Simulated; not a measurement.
Level of theory: DFT PBE, scalar-relativistic, plane waves, PAW. All cells share a 420 eV cutoff and Γ-centred k meshes spaced at most about 0.3 Å⁻¹ (about 0.25 or finer for metals, 2π included). No spin polarisation.

These are static total energies at zero pressure.

Compare these two cells of Al₂GaP₂, each relaxed at this level.

A.

```yaml
crystal:
  lattice:
    - [-2.31501, 2.31501, 4.50218]
    - [2.31501, -2.31501, 4.50218]
    - [2.31501, 2.31501, -4.50218]
  atoms:
    - { symbol: Al, position: [0.35352, 0.35352, 0.00000] }
    - { symbol: Al, position: [0.64648, 0.64648, 0.00000] }
    - { symbol: Ga, position: [0.00000, 0.00000, 0.00000] }
    - { symbol: P, position: [0.75000, 0.25000, 0.50000] }
    - { symbol: P, position: [0.25000, 0.75000, 0.50000] }
```

B.

```yaml
crystal:
  lattice:
    - [3.37348, 0.00000, 0.00000]
    - [0.00000, 3.37348, 0.00000]
    - [0.00000, 0.00000, 8.78512]
  atoms:
    - { symbol: Al, position: [0.00000, 0.00000, 0.39781] }
    - { symbol: Al, position: [0.50000, 0.50000, 0.06374] }
    - { symbol: Ga, position: [0.50000, 0.50000, 0.53180] }
    - { symbol: P, position: [0.00000, 0.00000, 0.13206] }
    - { symbol: P, position: [0.50000, 0.50000, 0.79442] }
```

Task: Which would you expect to be lower, and how large is the difference?

Result: A is lower, by 80 meV/atom. A has space group I4/mmm (No. 139), 19.3 Å³/atom and no gap on its mesh; B has space group P4mm (No. 99), 20.0 Å³/atom and no gap. Counting P atoms around Al and Ga (those within 1.25 times the shortest such distance or 1.15 times the sum of covalent radii; the shortest distance is added where it is long for a bond; a slash parts the counts of unlike sites), A has Al 4, Ga 8 from 3.2 Å and B has Al 1/5, Ga 1. The denser one is the lower, and pressure would at first widen the difference. In A, Al has 4 P at 2.50 Å, 1 Al at 2.64 Å, 1 Ga at 3.18 Å and 4 Ga at 3.53 Å; around Ga lie 2 Al at 3.18 Å, 8 P at 3.23 Å and 8 Al at 3.53 Å; P is surrounded by 4 Al at 2.50 Å, 4 Ga at 3.23 Å and 4 P at 3.27 Å. In B, Al on its first site is surrounded by 1 P at 2.33 Å and 4 Ga at 2.66 Å; Ga has 1 P at 2.31 Å and 4 Al at 2.66 Å; P on its first site is surrounded by 5 Al at 2.33–2.46 Å; 2 more sites not described. Both come from invented guesses. The lowest form computed isn't among them: it has space group P-3m1 (No. 164), 20.8 Å³/atom and lies 186 meV/atom below the best shown.

In I4/mmm, P4mm an odd number of electrons in the primitive cell allows no gap without spin; a larger cell or a magnetic state could open one. Cells relaxed within their symmetry can be saddle points. Some candidate types were left out of the draw beforehand, so a known form may be missing.
